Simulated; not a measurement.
# Is this Ti₂O structure a true minimum?

The cell was reached from a generator's guess, though it ends in a space group that the part of the Crystallography Open Database at hand lists for this formula.

Theory: DFT PBE, scalar-relativistic, plane waves, PAW. Cutoff 420 eV; k points 12×12×8 on the computed 3-atom cell (Γ-centred); Gaussian smearing, width 0.10 eV; no spin polarisation.

The cell below (3 atoms, space group P-3m1 (No. 164)) is relaxed within its symmetry.

```cif
data_structure
_symmetry_space_group_name_H-M 'P 1'
_symmetry_Int_Tables_number 1
_cell_length_a 2.9784
_cell_length_b 2.9784
_cell_length_c 4.8061
_cell_angle_alpha 90.000
_cell_angle_beta 90.000
_cell_angle_gamma 120.000
_cell_volume 36.92
loop_
_atom_site_label
_atom_site_type_symbol
_atom_site_fract_x
_atom_site_fract_y
_atom_site_fract_z
_atom_site_occupancy
Ti1 Ti 0.66667 0.33333 0.26652 1
Ti2 Ti 0.33333 0.66667 0.73348 1
O1 O 0.00000 0.00000 0.00000 1
```

For the test a repeat of it with 6 atoms (edges 2.98, 2.98, 9.61 Å) was strained at random (σ = 1.5 % a component), the atoms were moved at random (σ = 0.15 Å), and all was relaxed again on a coarse 12×12×2 mesh (in the run’s order of axes) with 0.20 eV smearing, with no symmetry imposed.

Question: What happens?

Answer: It returns, within 1 meV/atom of the unmoved cell on that mesh and with the same symmetry when read at 0.1 Å (C2/m at 0.01 Å, so small strains and shifts remain). No instability shows in this cell; modes of other wave vectors, which need another repeat, aren't tested.

Wall time of the runs, where recorded: PBE single point (6 atoms), 5.8 s; PBE cell relaxation (2 runs, 3 to 6 atoms), 28 s to 4.9 min each. They ran on one thread of Arm Neoverse V2. Launch command: `dft run input.yaml --threads 1 --pin off --max-ram 2560MiB --backend cpu --events-out ev --progress --plain --runs-dir out`. This isn't a like-for-like benchmark. The hosts were shared, so the times are rough. The program was a development build.
